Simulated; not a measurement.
**Structure optimisation: iron, fcc**

All numbers below come from an electronic-structure code, DFT, r2SCAN, plane waves (500 eV) with PAW, scalar-relativistic. (PAW data from PBE, frozen cores regenerated.)

k-point mesh 15×15×15, Fermi-Dirac smearing 0.05 eV, starting moments 2.50 μB. Cell and atoms relax.

Starting structure:

```yaml
crystal:
  lattice:
    - [0.0, 1.8057818448, 1.8057818448]
    - [1.8057818448, 0.0, 1.8057818448]
    - [1.8057818448, 1.8057818448, 0.0]
  atoms:
    - { symbol: Fe, position: [0.0, 0.0, 0.0], spin: 2.5 }
hamiltonian:
  xc: r2scan
  pseudopotentials:
    kind: paw
    paw:
      Fe: "pseudopotentials/Fe.paw"
basis:
  ecutwfc: 500
  fft_grid_basis: typed
kpoints:
  mp_grid: { grid: [15, 15, 15], shift: [0, 0, 0] }
magnetization:
  spin_polarized: true
scf:
  occupations: { method: fermi_dirac, width: 0.05 }
relax:
  max_steps: 60
  f_tol: 0.01
  cell: {}
```

Question: The pressure at the start is 5.4 GPa. By how much does the volume change?

Answer: From 11.78 to 12.19 Å³ per atom, 3.5 %. The final cell has a = 3.653 Å.

Question: How much energy does the relaxation gain?

Answer: 6.8 meV per atom.

Path of the relaxation (the plane waves are chosen anew near the end, which can shift the energy a little):

```tsv
step	E − E(final) (meV/atom)	V (Å³/atom)	P (GPa)	max force (eV/Å)
0	6.79	11.777	5.39	0.000
1	1.80	11.994	2.45	0.000
2	0.60	12.180	0.04	0.000
3	0.00	12.180	0.09	0.000
4	0.01	12.187	0.00	0.000
5	0.00	12.187	0.00	0.000
```

Question: Which magnetic state does it end in?

Answer: ferromagnetic, net 2.83 μB per atom; moments 2.95 μB.

The r2SCAN relaxation behind this needed 65 s of wall time on one thread of Intel Xeon Platinum 8259CL (Skylake/Cascade Lake). The command was `dft run input.yaml --threads 1 --pin off --max-ram 3584MiB --backend cpu --events-out ev --progress --plain --runs-dir out`. The host was shared, and the program was a development build.
